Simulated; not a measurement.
**Zr2OF2: rattling a relaxed structure**

The structure comes from a generated guess, relaxed at this level; another structure or a mixture of phases may lie lower.

These are results of an electronic-structure code, DFT PBE, scalar-relativistic, plane waves, PAW, not measurements. Settings: cutoff 420 eV, Γ-centred mesh 12×12×6 on the computed 5-atom cell, Gaussian smearing of 0.10 eV; no spin polarisation.

The cell below (5 atoms, space group P-3m1 (No. 164)) is relaxed within its symmetry.

```yaml
crystal:
  lattice:
    - [3.36578, 0.00000, 0.00000]
    - [-1.68289, 2.91485, 0.00000]
    - [0.00000, 0.00000, 7.36204]
  atoms:
    - { symbol: Zr, position: [0.33333, 0.66667, 0.84671] }
    - { symbol: Zr, position: [0.66667, 0.33333, 0.15329] }
    - { symbol: O, position: [0.00000, 0.00000, 0.00000] }
    - { symbol: F, position: [0.33333, 0.66667, 0.32596] }
    - { symbol: F, position: [0.66667, 0.33333, 0.67404] }
```

For the test a repeat of it with 10 atoms (edges 3.37, 3.37, 14.72 Å) was strained at random (σ = 1.5 % a component), the atoms were moved at random (σ = 0.05 Å), and all was relaxed again on a coarse 6×6×2 mesh (in the run’s order of axes) with 0.20 eV smearing, with no symmetry imposed.

No dispersion correction is applied, so the spacing and binding between layers, chains or molecules are poorly described.

**Question.** What happens?

**Answer.** It returns, within 1 meV/atom of the unmoved cell on that mesh and with the same symmetry when read at 0.1 Å (P-1 at 0.01 Å, so small strains and shifts remain). So it is stable against the distortions that fit this cell and that this random move excites. Modes that don't fit the cell aren't tested. Another cell of Zr2OF2 relaxed alike, in P4/mbm, lies 175 meV/atom lower, so this cell isn't the stable form at this level.

Wall times, where recorded: PBE single point (10 atoms), 6.8 s; PBE cell relaxation (3 runs, 5 to 10 atoms), 1.8 to 4.1 min each. They ran on one thread of Arm Neoverse V1. Launch command: `dft run input.yaml --threads 1 --pin off --max-ram 2560MiB --backend cpu --events-out ev --progress --plain --runs-dir out`. Each time covers all that its run computed. The hosts were shared with other jobs. The program was a development build.
